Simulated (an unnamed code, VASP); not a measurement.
# One calculation of Ni, two programs

```
Ni
1.0
     0.00000    2.50964    2.50964
     2.50964    0.00000    2.50964
     2.50964    2.50964    0.00000
Ni
2
Direct
  0.12500 0.12500 0.12500
  0.87500 0.87500 0.87500
```

Alike in both runs: task single point; functional RPBE; k mesh 12 × 12 × 12; occupations fermi-dirac, width 0.1 eV; no spin polarisation.

```csv
,VASP,unnamed code
version,VASP 6.6.1,unnamed code
potentials or method,"VASP PAW PBE potentials, release 64 (Ni)","plane waves (420 eV) with PAW, scalar-relativistic"
plane-wave cutoff (eV),520,420
valence electrons in the cell,20,36
```

```tsv
	VASP	unnamed code	unnamed code less VASP
pressure (GPa)	8.1	8.1	+0.05
```

The two sets of potentials don't hold the same shells in valence.

Caveats: the PAW data sets were made with another functional, which shifts forces and pressure a little (VASP); the run has no spin polarisation. Spin polarisation is off, so any magnetic state and its effect on volume and gap are missing.

Run times:

- unnamed code: 2.2 s of wall time on 2 threads of an Arm Neoverse N1.

Each time is that of a single run on a shared host, so it is rough. A time includes anything else that the run computed. The unnamed code was a development build.
